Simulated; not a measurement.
# Mn, dhcp: geometry optimisation

Computed with an electronic-structure code, DFT, r2SCAN, plane waves (500 eV) with PAW, scalar-relativistic. The PAW files were generated under PBE, with cores re-solved for the functional.

k-point mesh 14×14×4, Fermi-Dirac smearing 0.05 eV, starting moments 3.00 ×2, -3.00 ×2 μB. Cell and atoms relax.

Starting structure:

```yaml
crystal:
  lattice:
    - [2.5517868831, 0.0, 0.0]
    - [-1.2758934415, 2.2099122658, 0.0]
    - [0.0, 0.0, 8.3341359602]
  atoms:
    - { symbol: Mn, position: [0.0, 0.0, 0.0], spin: 3.0 }
    - { symbol: Mn, position: [0.0, 0.0, 0.5], spin: 3.0 }
    - { symbol: Mn, position: [0.3333333333, 0.6666666667, 0.25], spin: -3.0 }
    - { symbol: Mn, position: [0.6666666667, 0.3333333333, 0.75], spin: -3.0 }
hamiltonian:
  xc: r2scan
  pseudopotentials:
    kind: paw
    paw:
      Mn: "pseudopotentials/Mn.paw"
basis:
  ecutwfc: 500
  fft_grid_basis: typed
kpoints:
  mp_grid: { grid: [14, 14, 4], shift: [0, 0, 0] }
magnetization:
  spin_polarized: true
scf:
  occupations: { method: fermi_dirac, width: 0.05 }
relax:
  max_steps: 60
  f_tol: 0.01
  cell: {}
```

Task: What cell does the relaxation end in?

Result: P6_3/mmc (spin ignored) with a = 2.826 Å, c = 8.525 Å (c/a = 3.016); 14.74 Å³ per atom against 11.75 at the start (25.5 %).

Task: How much energy does the relaxation gain?

Result: 186.4 meV per atom.

Task: Which magnetic state does it end in?

Result: ferrimagnetic, largest moment 3.69 μB in the atomic sphere; moments -3.69 ×2, 3.68 ×2 μB.

The r2SCAN relaxation behind this (4 atoms in its input) took 10 min on one thread of Intel Xeon Platinum 8259CL (Skylake/Cascade Lake). Launch command: `dft run input.yaml --threads 1 --pin off --max-ram 3584MiB --backend cpu --events-out ev --progress --plain --runs-dir out`. The host was shared with other jobs. The program was a development build.
